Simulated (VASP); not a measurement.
# AgO (Pm-3m) in VASP: notebook

Runs on AgO. Level: PBE. Tasks: single point, relaxation of cell and atoms.

All numbers are computed with VASP 6.6.1; they aren't measurements. Logs are shortened: lines on timing, memory, paths and dates and some standing lists are left out, and cuts for length are marked.

## Step 1: The structure

It takes space group Pm-3m (No. 221, cubic). Conventional cell: a = 2.892 Å, b = 2.892 Å, c = 2.892 Å, α = 90.00°, β = 90.00°, γ = 90.00°. Ag (site symmetry m-3m) is surrounded by 8 O at 2.50 Å. O (site symmetry m-3m) is surrounded by 8 Ag at 2.50 Å.

The cell was built by a generator and needn't be a form met in nature.

## Step 2: Single point, PBE

Contents of INCAR:

```
SYSTEM = AgO
ALGO = Fast
EDIFF = 1E-6
ENCUT = 520
GGA = PE
ISIF = 2
ISMEAR = -1
LASPH = .TRUE.
LCHARG = .FALSE.
LREAL = .FALSE.
LWAVE = .FALSE.
NBANDS = 16
NELM = 100
PREC = Accurate
SIGMA = 0.1
```

Contents of KPOINTS:

```
k-points
0
G
  6 6 6
  0 0 0
```

Contents of POSCAR:

```
AgO
1.0
    2.8915518484      0.0000000000      0.0000000000
    0.0000000000      2.8915518484      0.0000000000
    0.0000000000      0.0000000000      2.8915518484
Ag O
1 1
Direct
    0.0000000000      0.0000000000      0.0000000000
    0.5000000000      0.5000000000      0.5000000000
```

Potentials or basis: VASP PAW PBE potentials, release 64 (Ag, O).

The run is started by

```
$ cat potpaw_PBE.64/Ag/POTCAR potpaw_PBE.64/O/POTCAR > POTCAR
$ mpirun -np 1 vasp_std > vasp.out
```

OUTCAR:

```text
SYSTEM = AgO
   EDIFF = 1E-6
   ENCUT = 520
   GGA = PE
   ISIF = 2
   ISMEAR = -1
   LASPH = .TRUE.
   LREAL = .FALSE.
   NELM = 100
   PREC = Accurate

 ion  position               nearest neighbor table
   1  0.000  0.000  0.000-   2 2.50   2 2.50   2 2.50   2 2.50   2 2.50   2 2.50   2 2.50   2 2.50

   2  0.500  0.500  0.500-   1 2.50   1 2.50   1 2.50   1 2.50   1 2.50   1 2.50   1 2.50   1 2.50

  LATTYP: Found a simple cubic cell.
 ALAT       =     2.8915518484

  Lattice vectors:

 A1 = (   2.8915518484,   0.0000000000,   0.0000000000)
 A2 = (   0.0000000000,   2.8915518484,   0.0000000000)
 A3 = (   0.0000000000,   0.0000000000,   2.8915518484)

Analysis of symmetry for initial positions (statically):
=====================================================================
 Subroutine PRICEL returns:
 Original cell was already a primitive cell.

 Routine SETGRP: Setting up the symmetry group for a
 simple cubic supercell.

 Subroutine GETGRP returns: Found 48 space group operations
 (whereof 48 operations were pure point group operations)
 out of a pool of 48 trial point group operations.

The static configuration has the point symmetry O_h .

Analysis of symmetry for dynamics (positions and initial velocities):
=====================================================================
 Subroutine PRICEL returns:
 Original cell was already a primitive cell.

 Routine SETGRP: Setting up the symmetry group for a
 simple cubic supercell.

 Subroutine GETGRP returns: Found 48 space group operations
 (whereof 48 operations were pure point group operations)
 out of a pool of 48 trial point group operations.

The dynamic configuration has the point symmetry O_h .

 Subroutine INISYM returns: Found 48 space group operations
 (whereof 48 operations are pure point group operations),
 and found     1 'primitive' translations

----------------------------------------------------------------------------------------

                                     Primitive cell

  volume of cell :      24.1765

  direct lattice vectors                    reciprocal lattice vectors
     2.891551848  0.000000000  0.000000000     0.345835058  0.000000000  0.000000000
     0.000000000  2.891551848  0.000000000     0.000000000  0.345835058  0.000000000
     0.000000000  0.000000000  2.891551848     0.000000000  0.000000000  0.345835058

  length of vectors
     2.891551848  2.891551848  2.891551848     0.345835058  0.345835058  0.345835058

  position of ions in fractional coordinates (direct lattice)
     0.000000000  0.000000000  0.000000000
     0.500000000  0.500000000  0.500000000

  ion indices of the primitive-cell ions
   primitive index   ion index
                 1           1
                 2           2

----------------------------------------------------------------------------------------

 KPOINTS: k-points

Automatic generation of k-mesh.
 Grid dimensions read from file:
 generate k-points for:    6    6    6

 Generating k-lattice:

  Cartesian coordinates                     Fractional coordinates (reciprocal lattice)
     0.057639176  0.000000000  0.000000000     0.166666667  0.000000000  0.000000000
     0.000000000  0.057639176  0.000000000     0.000000000  0.166666667  0.000000000
     0.000000000  0.000000000  0.057639176     0.000000000  0.000000000  0.166666667

  Length of vectors
     0.057639176  0.057639176  0.057639176

  Shift w.r.t. Gamma in fractional coordinates (k-lattice)
     0.000000000  0.000000000  0.000000000

 Subroutine IBZKPT returns following result:
 ===========================================

 Found     20 irreducible k-points:

 Following reciprocal coordinates:
            Coordinates               Weight
  0.000000  0.000000  0.000000      1.000000
  0.166667  0.000000  0.000000      6.000000
  0.333333  0.000000  0.000000      6.000000
  0.500000  0.000000  0.000000      3.000000
  0.166667  0.166667  0.000000     12.000000
  0.333333  0.166667  0.000000     24.000000
[... 12 lines left out ...]
  0.500000  0.500000  0.333333      6.000000
  0.500000  0.500000  0.500000      1.000000
   k-points           NKPTS =     20   k-points in BZ     NKDIM =     20   number of bands    NBANDS=     16
   number of dos      NEDOS =    301   number of ions     NIONS =      2
   total plane-waves  NPLWV =  13824
   dimension x,y,z NGX =    24 NGY =   24 NGZ =   24
   dimension x,y,z NGXF=    48 NGYF=   48 NGZF=   48
   ions per type =               1   1
   NGX,Y,Z   is equivalent  to a cutoff of  13.80, 13.80, 13.80 a.u.
   NGXF,Y,Z  is equivalent  to a cutoff of  27.60, 27.60, 27.60 a.u.
 SYSTEM =  AgO
   PREC   = accura    normal or accurate (medium, high low for compatibility)
   ISTART =      0    job   : 0-new  1-cont  2-samecut
   ICHARG =      2    charge: 1-file 2-atom 10-const
   ISPIN  =      1    spin polarized calculation?
   LNONCOLLINEAR =      F non collinear calculations
   LSORBIT =      F    spin-orbit coupling
   LASPH  =      T    aspherical Exc in radial PAW
   ENCUT  =  520.0 eV  38.22 Ry    6.18 a.u.   5.38  5.38  5.38*2*pi/ulx,y,z
   NELM   =    100;   NELMIN=  2; NELMDL= -5     # of ELM steps
   EDIFF  = 0.1E-05   stopping-criterion for ELM
   LREAL  =      F    real-space projection
   EDIFFG = 0.1E-04   stopping-criterion for IOM
   NSW    =      0    number of steps for IOM
   IBRION =     -1    ionic relax: 0-MD 1-quasi-New 2-CG
   NFREE  =      0    steps in history (QN), initial steepest desc. (CG)
   ISIF   =      2    stress and relaxation
   ISYM   =      2    0-nonsym 1-usesym 2-fastsym
   POTIM  = 0.5000    time-step for ionic-motion
   TEBEG  =    0.0;   TEEND  =   0.0 temperature during run
   PSTRESS=    0.0 pullay stress
   NELECT =      17.0000    total number of electrons
   NUPDOWN=      -1.0000    fix difference up-down
   EMIN   =  10.00;   EMAX   =-10.00  energy-range for DOS
   EFERMI =   0.00;   METHOD = LEGACY
   ISMEAR =    -1;   SIGMA  =   0.10  broadening in eV -4-tet -1-fermi 0-gaus
   EFERMI_NEDOS =   21; number of points for ismear=-14 and -15
   IALGO  =     68    algorithm
   IMIX   =      4    mixing-type and parameters
     AMIX     =   0.40;   BMIX     =  1.00
     AMIX_MAG =   1.60;   BMIX_MAG =  1.00
  volume/ion in A,a.u.               =      12.09        81.58
  Fermi-wavevector in a.u.,A,eV,Ry     =   1.455772  2.751011 28.834464  2.119273
  Thomas-Fermi vector in A             =   2.572768
   LORBIT       =      0    0 simple, 1 ext, 2 COOP (PROOUT), +10 PAW based schemes
   GGA     = PE    functional components
   LHFCALC =     F    Hartree Fock is set to
   AEXX    =    0.0000 exact exchange contribution
   IVDW    =     0    specifies the selected vdW correction
   LEPSILON=     F    determine dielectric tensor
   LRPA    =     F    only Hartree local field effects (RPA)
 non-spin polarized calculation
 RMM-DIIS sequential band-by-band and
  energy-cutoff  :      520.00
  volume of cell :       24.18
 maximum number of plane-waves:       672
 NGX is ok and might be reduce to    24
   NGX = 11   NGY = 11   NGZ = 11

 number of electron      16.9999994 magnetization

 Free energy of the ion-electron system (eV)
  ---------------------------------------------------
  ext. energy  EPLUGINS =         0.00000000
  ---------------------------------------------------
  free energy    TOTEN  =        -7.06305574 eV

  energy without entropy =       -6.96568640  energy(sigma->0) =       -7.01437107

 E-fermi :   5.9389     XC(G=0): -12.2307

 val. band max:        5.9121850733   @ k =   0.3333   0.3333   0.1667
 cond. band min:       5.9530087309   @ k =   0.3333   0.1667   0.1667
 fundamental gap:      0.0408236576
 Fermi energy:         5.9389196548

 k-point     1 :       0.0000    0.0000    0.0000
  band No.  band energies     occupation
      1     -11.7250      2.00000
      2       1.5177      2.00000
      3       1.5177      2.00000
      4       3.7447      2.00000
      5       3.7447      2.00000
      6       3.7447      2.00000
[... 8 lines left out ...]
     15      23.8667      0.00000
     16      32.2431      0.00000

 k-point     2 :       0.1667    0.0000    0.0000
  band No.  band energies     occupation
      1     -11.5675      2.00000
      2       1.4043      2.00000
      3       1.5808      2.00000
      4       3.0543      2.00000
      5       3.0543      2.00000
      6       3.5596      2.00000
[... 8 lines left out ...]
     15      26.0293      0.00000
     16      30.7920      0.00000

 k-point     3 :       0.3333    0.0000    0.0000
  band No.  band energies     occupation
      1     -11.2254      2.00000
      2       0.3321      2.00000
      3       1.7102      2.00000
      4       2.3574      2.00000
      5       2.3574      2.00000
      6       3.8055      2.00000
[... 8 lines left out ...]
     15      29.0523      0.00000
     16      29.3418      0.00000

 k-point     4 :       0.5000    0.0000    0.0000
  band No.  band energies     occupation
      1     -11.0387      2.00000
      2      -0.2719      2.00000
      3       1.7767      2.00000
      4       2.0979      2.00000
      5       2.0979      2.00000
      6       3.8260      2.00000
[... 8 lines left out ...]
     15      28.8879      0.00000
     16      30.8725      0.00000
[... 248 lines left out ...]
 k-point    18 :       0.5000    0.3333    0.3333
  band No.  band energies     occupation
      1     -10.4913      2.00000
      2       0.5765      2.00000
      3       0.6347      2.00000
      4       1.3239      2.00000
      5       3.5249      2.00000
      6       3.9181      2.00000
[... 8 lines left out ...]
     15      25.5134      0.00000
     16      26.9078      0.00000

 k-point    19 :       0.5000    0.5000    0.3333
  band No.  band energies     occupation
      1     -10.3690      2.00000
      2       0.4384      2.00000
      3       0.4384      2.00000
      4       0.6710      2.00000
      5       3.7566      2.00000
      6       4.4064      2.00000
[... 8 lines left out ...]
     15      26.1567      0.00000
     16      26.1567      0.00000

 k-point    20 :       0.5000    0.5000    0.5000
  band No.  band energies     occupation
      1     -10.2273      2.00000
      2       0.1383      2.00000
      3       0.1383      2.00000
      4       0.1383      2.00000
      5       4.4172      2.00000
      6       4.4172      2.00000
[... 8 lines left out ...]
     15      26.0005      0.00000
     16      26.0005      0.00000

------------------------ aborting loop because EDIFF is reached ----------------------------------------

  FORCE on cell =-STRESS in cart. coord.  units (eV):
  Direction    XX          YY          ZZ          XY          YZ          ZX
  --------------------------------------------------------------------------------------
  -------------------------------------------------------------------------------------
  Total       -0.0549525     -0.0549525     -0.0549525      0.0000000      0.0000000      0.0000000
  in kB       -3.6417106     -3.6417106     -3.6417106      0.0000000      0.0000000      0.0000000
  external PRESSURE =      -3.6417106 kB  Pullay stress =       0.0000000 kB

 VOLUME and BASIS-vectors are now :
 -----------------------------------------------------------------------------
  energy-cutoff  :      520.00
  volume of cell :       24.18
      direct lattice vectors                 reciprocal lattice vectors
     2.891551848  0.000000000  0.000000000     0.345835058  0.000000000  0.000000000
     0.000000000  2.891551848  0.000000000     0.000000000  0.345835058  0.000000000
     0.000000000  0.000000000  2.891551848     0.000000000  0.000000000  0.345835058

 POSITION                                       TOTAL-FORCE (eV/Angst)
 -----------------------------------------------------------------------------------
      0.00000      0.00000      0.00000         0.000000      0.000000      0.000000
      1.44578      1.44578      1.44578         0.000000      0.000000      0.000000
 -----------------------------------------------------------------------------------
    total drift:                                0.000000      0.000000     -0.000000

  FREE ENERGIE OF THE ION-ELECTRON SYSTEM (eV)
  ---------------------------------------------------
  free  energy   TOTEN  =        -7.0630557403 eV

  energy  without entropy=       -6.9656864016  energy(sigma->0) =       -7.01437107
```

It took 6.3 s on 1 thread of Intel Xeon Platinum 8559C (Emerald Rapids), shared host; peak memory 0.13 GiB.

Results:

```yaml
Free_energy: -7.0631 eV
Pressure: -0.4 GPa
Band_gap_on_the_k_mesh: none (metal or under the smearing width)
```

Caveat: the k mesh is coarse (spacing up to 0.36 Å⁻¹), so the values aren't converged; an odd number of electrons without spin polarisation forces a metal; a magnetic or distorted state may lie lower.

(Continued in part 2 of 2.)
